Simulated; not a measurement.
# Energy ranking of ScAl₂As₃ structures

Theory: DFT PBE, scalar-relativistic, plane waves, PAW. All cells share a 420 eV cutoff and Γ-centred k meshes spaced at most about 0.3 Å⁻¹ (about 0.25 or finer for metals, 2π included). No spin polarisation.

The zero of energy is the elements' standard structures at the same level; no fitted shifts are applied.

Temperature and zero-point effects are left out. The comparison covers the computed candidates alone. Kohn–Sham gaps at this level usually fall short of measured ones. The reference form of As is held partly by dispersion forces, which this level lacks.

Invented guesses were relaxed alike, and ends that match in structure were merged. ΔE counts from the first row. Coordination counts As atoms around Al and Sc (those within 1.25 times the shortest such distance or 1.15 times the sum of covalent radii; a plus sign parts nearer from farther groups; the shortest distance is added where it is long for a bond). The ends were matched against large subsets of the Crystallography Open Database and the Materials Project, so a missing match doesn't prove that a structure is unreported.

```tsv
#	reached from	type and space group	atoms	Å³/atom	coordination	ΔE (meV/atom)	gap on mesh (eV)	in databases
1	a cell proposed by chemical analogy	P3m1 (No. 156)	6	23.3	Sc 3+3, Al 4	0	0.70	no match
2	a cell proposed by chemical analogy	Cmc2_1 (No. 36)	12	25.1	Sc 4, Al 4	32	1.51	no match
3	a cell proposed by chemical analogy	Imm2 (No. 44)	6	25.2	Sc 4, Al 4	46	1.37	no match
4	a cell proposed by chemical analogy	Immm (No. 71)	6	19.5	Sc 6, Al 6	98	0.00	no match
5	Zr2Sb3Pd type (P-4m2)	P-4m2 (No. 115)	6	19.0	Sc 4+4, Al 5+2	231	0.00	no match
6	random cell	P-62m (No. 189)	6	19.5	Sc 6, Al 6 from 3.1 Å	485	0.00	no match
7	Ca2GePd3 type (R-3m)	R-3m (No. 166)	6	20.2	Sc 6, Al 9 from 3.1 Å	519	0.00	no match
8	Eu2CuSi3 type (P-6m2)	P-6m2 (No. 187)	6	19.3	Sc 5, Al 9 from 3.1 Å	537	0.00	no match
9	random cell	P6/mmm (No. 191)	6	20.5	Sc 12 from 3.6 Å, Al 6	762	0.00	no match
10	GdAl3Pd2 type (P6/mmm)	P6/mmm (No. 191)	6	20.7	Sc 12 from 3.6 Å, Al 6	766	0.00	no match
```

The lowest: Space group P3m1 (No. 156), trigonal, a = 3.995 Å, c = 10.102 Å. Around Sc lie 3 As at 2.63 Å, 3 As at 3.07 Å and 1 Al at 3.11 Å; around Al on its first site lie 4 As at 2.44–2.55 Å and 1 Sc at 3.11 Å; around Al on its second site lie 4 As at 2.42–2.47 Å; As on its first site is surrounded by 3 Al at 2.55 Å and 3 Sc at 3.07 Å; As on its second site has 4 Al at 2.44–2.47 Å; 1 more site not described. Its energy over the elements is −0.619 eV/atom. A negative formation energy is needed for stability but isn't enough: competing phases decide. An observed structure of this formula, if there is one, may be missing.

```cif
data_structure
_symmetry_space_group_name_H-M 'P 1'
_symmetry_Int_Tables_number 1
_cell_length_a 3.9952
_cell_length_b 3.9952
_cell_length_c 10.1022
_cell_angle_alpha 90.000
_cell_angle_beta 90.000
_cell_angle_gamma 120.000
_cell_volume 139.64
loop_
_atom_site_label
_atom_site_type_symbol
_atom_site_fract_x
_atom_site_fract_y
_atom_site_fract_z
_atom_site_occupancy
Sc1 Sc 0.00000 0.00000 0.05988 1
Al1 Al 0.00000 0.00000 0.75228 1
Al2 Al 0.33333 0.66667 0.42377 1
As1 As 0.66667 0.33333 0.85925 1
As2 As 0.00000 0.00000 0.51071 1
As3 As 0.33333 0.66667 0.18411 1
```

The second: Space group Cmc2_1 (No. 36), orthorhombic, a = 12.580 Å, b = 7.287 Å, c = 6.573 Å. Sc is surrounded by 4 As at 2.66–2.68 Å; around Al lie 4 As at 2.47–2.50 Å; As on a site of symmetry 1 is surrounded by 3 Al at 2.47–2.48 Å and 1 Sc at 2.66 Å; As on a site of symmetry m is surrounded by 2 Al at 2.50 Å and 2 Sc at 2.66–2.68 Å. Counting As atoms around Al and Sc, the first has Sc 3+3, Al 4 and the second has Sc 4, Al 4. Cells relaxed within their symmetry can be saddle points. Some structure types and database cells were kept out of the candidates from the start, so a known form may be missing.
